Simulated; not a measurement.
A run on MgSe (zincblende) left the output below. The geometry is the r2SCAN minimum.

The cell:
```xyz
2
Lattice="0.0000 2.9735 2.9735 2.9735 0.0000 2.9735 2.9735 2.9735 0.0000" Properties=species:S:1:pos:R:3 pbc="T T T"
Mg    0.0000    0.0000    0.0000
Se    1.4868    1.4868    1.4868
```

Main lines of the log:
```
Pseudopotential: Mg, paw, valence charge 10, recommended cutoff 420 eV (normal)
Pseudopotential: Se, paw, valence charge 16, recommended cutoff 420 eV (normal)
Functional definition: PBE
Crystal: 2 atoms, lattice volume = 52.584 Å³
Basis set: ecut = 420 eV, 965 PW (Γ)
Bands: 17, of which v1, the nominal top of the filled ones, is band 13 counted from 1 (12 counted from 0)
Symmetry: 24 space group operations
k-points: 46 of 216 (irreducible under 4 space group operations, time reversal used)
preconditioner: auto → none  [insulator: Δε(μ)=2.640 eV  ℏωp=14.5 eV]
Free energy (F): -7395.386956 eV
Fermi energy:    4.164023 eV
--- Per-component energies (eV) ---
  E_band       = -772.982017
  E_kinetic    = 195.791258
  E_local      = -4409.092861
  E_nonlocal   = -501.256945
  E_hartree    = 1943.176621
  E_xc         = -134.101751
  E_vxc        = -136.753130
  E_paw        = -2203.194373
  E_vpaw       = 191.976943
  E_ewald      = -2286.708322
--- Dielectric response (ions clamped): 3 representative field directions + reference, inside a basis on a mesh of 216 k-points ---
  ε∞ (high-frequency dielectric tensor):
        4.663909     0.000000     0.000000
        0.000000     4.663909     0.000000
        0.000000     0.000000     4.663909
  Born effective charges Z* (e; rows j = field, columns β = displacement):
    site 0:
         1.89561    0.00000    0.00000
         0.00000    1.89561    0.00000
         0.00000    0.00000    1.89561
    site 1:
        -1.89561    0.00000    0.00000
         0.00000   -1.89561    0.00000
         0.00000    0.00000   -1.89561
  ε∞ is read to err by 1.2e-2, Z* by 1.7e-2 e
```

Task: What input produced it? Give the YAML.

Result:
```yaml
crystal:
  # lattice and atoms as above
kpoints:
  mp_grid: { grid: [6, 6, 6] }
hamiltonian:
  xc: pbe
scf:
  occupations: { method: fixed }
dielectric: {}
```
A response with clamped ions alone is the dielectric block. Not every key shows in the log; this is the file that was used.

Command: `dft run input.yaml --threads 2 --pin off --max-ram 2211MiB --backend cpu --events-out ev --progress --plain --runs-dir out`. It took 15 s on 2 threads of Intel(R) Xeon(R) Platinum 8375C CPU @ 2.90GHz (Ice Lake), with other jobs on the host, load about 0.5 per core; peak host memory 0.52 GiB.

The structure was generated, not taken from experiment, and needn't be the ground state; spin polarisation is off.
